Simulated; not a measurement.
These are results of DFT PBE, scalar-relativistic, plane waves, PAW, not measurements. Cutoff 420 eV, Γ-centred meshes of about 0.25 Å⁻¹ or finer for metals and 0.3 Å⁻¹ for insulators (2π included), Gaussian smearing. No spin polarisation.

All energies are static (0 K, no zero-point motion).

Two forms of Zn2Cd3Se were relaxed alike.

A. Space group P4mm (No. 99), tetragonal, a = 4.099 Å, c = 8.106 Å. Zn has 1 Cd at 2.71 Å, 2 Se at 2.71 Å, 4 Zn at 2.90 Å and 2 Cd at 3.67 Å; around Cd on a site of symmetry 4mm lie 4 Cd at 3.12 Å, 4 Se at 3.16 Å, 4 Zn at 3.67 Å and 4 Cd at 4.10 Å; around Cd on a site of symmetry 2mm lie 1 Zn at 2.71 Å, 4 Cd at 2.90 Å and 2 Cd at 3.12 Å; around Se lie 4 Zn at 2.71 Å and 4 Cd at 3.16 Å.

B. Space group P-4m2 (No. 115), tetragonal, a = 4.036 Å, c = 8.108 Å. Around Zn lie 7 Cd at 2.84–3.03 Å and 2 Se at 3.03 Å; Cd on a site of symmetry 2mm has 5 Zn at 2.84–2.95 Å; Cd on a site of symmetry -4m2 has 4 Se at 2.85 Å and 4 Zn at 3.03 Å; Se has 4 Cd at 2.85 Å and 4 Zn at 3.03 Å.

Question: Which would you expect to be lower, and how large is the difference?

Answer: They are level within the accuracy (6 meV/atom apart, with A the lower in these runs). A has space group P4mm (No. 99), 22.7 Å³/atom and no gap on its mesh; B has space group P-4m2 (No. 115), 22.0 Å³/atom and no gap. Counting Cd or Zn atoms around Se (for each partner element, those within 1.25 times its shortest distance or 1.15 times the sum of covalent radii, where it is the nearest in units of that sum or under 1.3; a plus sign parts groups by distance over the sum of covalent radii), A has Se 8 and B has Se 4+4. Even the lower one lies +0.06 eV/atom against the reference forms of the elements (uncorrected), so neither is stable at this level. Both come from trial cells of a structure search, whose lowest cell (P-4m2, 23.9 Å³/atom) lies 58 meV/atom below the lower of the two.

For metals, differences of a few meV/atom aren't resolved. Cells relaxed within their symmetry can be saddle points. Some structure types and database cells were kept out of the candidates from the start, so a known form may be missing.

Time and hardware: 3 of the runs behind this (PBE cell relaxation; inputs of 6 atoms) took 3.9 to 5.8 min of wall time each, on one thread of AMD EPYC 7R43 (Zen 3). Launch command: `dft run input.yaml --threads 1 --pin off --max-ram 2560MiB --backend cpu --events-out ev --progress --plain --runs-dir out`. The hosts were shared with other jobs. The program was a development build.
